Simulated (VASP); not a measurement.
# Sb: screened Coulomb integrals in the open shell of a free atom (constrained RPA)

Sb, atom in box, 1 atom in the cell. PBE, constrained RPA for the effective Coulomb interaction; PAW potentials Sb_d_GW (PBE set).

Empty bands asked for: 150; Cutoff of the response function (eV): 100.

## Input

INCAR.step1:
```
SYSTEM = Sb
ENCUT    = 420            ! plane-wave cutoff, eV
PREC     = Accurate       ! precision mode
ISMEAR   = -1             ! smearing method
SIGMA    = 0.1            ! smearing width, eV
LASPH    = .TRUE.         ! aspherical terms in the spheres
EDIFF    = 1E-7           ! SCF threshold, eV
GGA      = PE             ! functional
ALGO     = Normal         ! electronic algorithm
NELM     = 150            ! most SCF steps
LWAVE    = .TRUE.         ! write WAVECAR
LCHARG   = .FALSE.        ! write CHGCAR
```

INCAR.step2, as INCAR.step1 but for:
```
- ALGO = Normal
- NELM = 150
+ ALGO = Exact
+ NELM = 1
+ NBANDS = 158
+ LOPTICS = .TRUE.
```

INCAR.step3:
```
SYSTEM = Sb
ENCUT    = 420            ! plane-wave cutoff, eV
PREC     = Accurate       ! precision mode
ISMEAR   = -1             ! smearing method
SIGMA    = 0.1            ! smearing width, eV
LASPH    = .TRUE.         ! aspherical terms in the spheres
GGA      = PE             ! functional
ALGO     = CRPA           ! electronic algorithm
NBANDS   = 160            ! bands
ENCUTGW  = 100            ! cutoff of the response function
PRECFOCK = Fast         
LOCALIZED_BASIS= BLOCH        
LWAVE    = .FALSE.        ! write WAVECAR
LCHARG   = .FALSE.        ! write CHGCAR
NCRPA_BANDS= 7 8 9        
NTARGET_STATES= 7 8 9         
```

INCAR.step4, as INCAR.step3 but for:
```
- NCRPA_BANDS = 7 8 9
```

KPOINTS:
```
k-points
0
Gamma
  1 1 1
```

POSCAR:
```
Sb
1.0
    7.5000000000      0.0000000000      0.0000000000
    0.0000000000      7.5000000000      0.0000000000
    0.0000000000      0.0000000000      7.5000000000
Sb
1
Direct
    0.5000000000      0.5000000000      0.5000000000
```

Commands (each step's output is kept before the next begins):
```
cat potpaw_PBE.64/Sb_d_GW/POTCAR > POTCAR
cp INCAR.step1 INCAR
mpirun -np 4 vasp_std > vasp.out
cp INCAR.step2 INCAR
mpirun -np 4 vasp_std > vasp.out
cp INCAR.step3 INCAR
mpirun -np 4 vasp_std > vasp.out
rm WFULL*.tmp
cp INCAR.step4 INCAR
mpirun -np 4 vasp_std > vasp.out
```

## Result

- Screened Coulomb integral, mean over all pairs of the shell (eV): 6.80

Screened Coulomb integrals of the target levels:

| Screening | Number of target states | Screened Coulomb mean (eV) | Screened exchange between states (eV) | Bare exchange between states (eV) |
|---|---|---|---|---|
| partly filled shell | 3 | 6.80 | 0.44 | 0.59 |

Target levels:

| Band | Energy (eV) | Occupation |
|---|---|---|
| 7 | -4.01 | 0.50 |
| 8 | -4.01 | 0.50 |
| 9 | -4.01 | 0.50 |

Limits: the atom sits in a small periodic box, whose images bear on all the integrals, and no larger one was tried.

VASP 6.6.1 took 217 s on 4 cores (AMD EPYC 9R45 (Zen 5)), a shared host.
